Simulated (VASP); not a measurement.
## InGaP2: relaxation of cell and atoms with PBEsol

InGaP2:

```
In Ga P
1.0
     0.00000    5.65575    5.65575
     5.65575    0.00000    5.65575
     5.65575    5.65575    0.00000
In Ga P
4 4 8
Direct
  0.00000 0.00000 0.00000
  0.00000 0.00000 0.50000
  0.00000 0.50000 0.00000
  0.50000 0.00000 0.50000
  0.00000 0.50000 0.50000
  0.50000 0.00000 0.00000
  0.50000 0.50000 0.00000
  0.50000 0.50000 0.50000
  0.12500 0.12500 0.12500
  0.12500 0.12500 0.62500
  0.12500 0.62500 0.12500
  0.12500 0.62500 0.62500
  0.62500 0.12500 0.12500
  0.62500 0.12500 0.62500
  0.62500 0.62500 0.12500
  0.62500 0.62500 0.62500
```

The cell was built by a generator and needn't be a form met in nature.

```yaml
Program: VASP 6.6.1
Task: relaxation of cell and atoms
Functional: PBEsol
Potentials_or_basis: VASP PAW PBE potentials, release 64 (In_d, Ga_d, P)
Cutoff: 600 eV
k_mesh: 6 × 6 × 6
Occupations: gaussian, width 0.03 eV
Spin: no spin polarisation
Further_INCAR_settings: ALGO = Normal; EDIFF = 1e-06; IBRION = 2; EDIFFG = -0.01; NSW = 90; ISIF = 3
```

```yaml
Relaxed_volume: 22.67 Å³/atom
Relaxed_cell: a = 8.003 Å, b = 8.003 Å, c = 8.006 Å, α = 59.99°, β = 59.99°, γ = 60.10°
Space_group_after_relaxing_to_0.05_Å: Ima2 (No. 46)
Energy_gained_by_relaxing: 41.1 meV/atom
Ionic_steps: 10
Pressure_after_relaxing: 0.0 GPa
Largest_force_after_relaxing: 0.009 eV/Å
Band_gap_on_the_k_mesh: 0.77 eV, direct
```

Forces on the atoms (eV/Å):
```
In   0.000  0.000  0.002
In   0.000  0.000  0.002
In  -0.001  0.001 -0.004
In   0.001 -0.001 -0.004
Ga   0.003 -0.003 -0.002
Ga  -0.003  0.003 -0.002
Ga   0.000  0.000  0.002
Ga   0.000  0.000  0.002
P   -0.001  0.001  0.005
P    0.001 -0.001  0.005
P   -0.007  0.006  0.000
P   -0.006  0.007  0.000
P    0.007 -0.006  0.000
P    0.006 -0.007  0.000
P    0.003 -0.003 -0.003
P   -0.003  0.003 -0.003
```

Step by step:
| step | energy change (eV) | largest force (eV/Å) | pressure (GPa) | volume (Å³) |
| --- | --- | --- | --- | --- |
| 1 | 0.0000 | 1.5656 | 1.14 | 361.83 |
| 2 | -0.5422 | 0.5562 | -1.22 | 370.35 |
| 3 | -0.5757 | 0.2924 | -1.84 | 373.10 |
| 4 | -0.6449 | 0.1393 | 0.64 | 359.78 |
| 5 | -0.6531 | 0.1391 | 0.03 | 362.94 |
| 6 | -0.6531 | 0.1392 | -0.02 | 363.15 |
| 7 | -0.6564 | 0.0449 | -0.02 | 363.04 |
| 8 | -0.6568 | 0.0340 | -0.02 | 363.00 |
| 9 | -0.6568 | 0.0349 | -0.03 | 362.99 |
| 10 | -0.6570 | 0.0088 | 0.03 | 362.76 |

Final structure:
```
In Ga P
1.0
    -0.00320    5.66416    5.65349
     5.66416   -0.00320    5.65349
     5.66096    5.66096    0.00000
In Ga P
4 4 8
Direct
  0.99927 0.99927 0.00073
  0.99927 0.99927 0.50073
  0.99906 0.50106 0.99994
  0.50106 0.99906 0.49994
  0.00022 0.50017 0.49981
  0.50017 0.00022 0.99981
  0.49977 0.49977 0.00023
  0.49977 0.49977 0.50023
  0.14184 0.11942 0.11937
  0.11942 0.14184 0.61937
  0.13538 0.61451 0.13562
  0.13538 0.61451 0.61448
  0.61451 0.13538 0.11448
  0.61451 0.13538 0.63562
  0.61029 0.63007 0.12982
  0.63007 0.61029 0.62982
```

Levels at points of the mesh, in eV from the valence-band top:
| k point | band 68 | band 69 | band 70 | band 71 | band 72 | band 73 | band 74 | band 75 | band 76 | band 77 |
| --- | --- | --- | --- | --- | --- | --- | --- | --- | --- | --- |
| (0.00, 0.00, 0.00) | -0.91 | -0.85 | -0.09 | -0.02 | 0.00 | 0.77 | 1.12 | 1.33 | 1.42 | 1.46 |
| (0.50, 0.00, 0.00) | -1.68 | -0.79 | -0.78 | -0.48 | -0.47 | 1.39 | 1.93 | 2.11 | 2.14 | 2.22 |
| (0.00, 0.00, 0.50) | -1.81 | -0.68 | -0.68 | -0.57 | -0.57 | 1.64 | 1.64 | 2.24 | 2.24 | 2.41 |
| (0.50, 0.50, 0.00) | -1.57 | -1.26 | -1.16 | -1.16 | -0.89 | 2.02 | 2.18 | 2.87 | 2.90 | 2.93 |
| (0.00, 0.50, 0.50) | -1.45 | -1.34 | -1.19 | -1.04 | -0.87 | 2.04 | 2.06 | 2.70 | 2.70 | 3.08 |

Run time: 85 min on 1 × NVIDIA H100 80GB with 1 thread of AMD EPYC 7R13 Processor (Zen 3) (shared host), peak memory 2.4 GiB.

Caveat: the PAW data sets were made with another functional, which shifts forces and pressure a little; spin-orbit coupling is left out, which moves the levels of the heavy elements. A k mesh can miss the band edges.
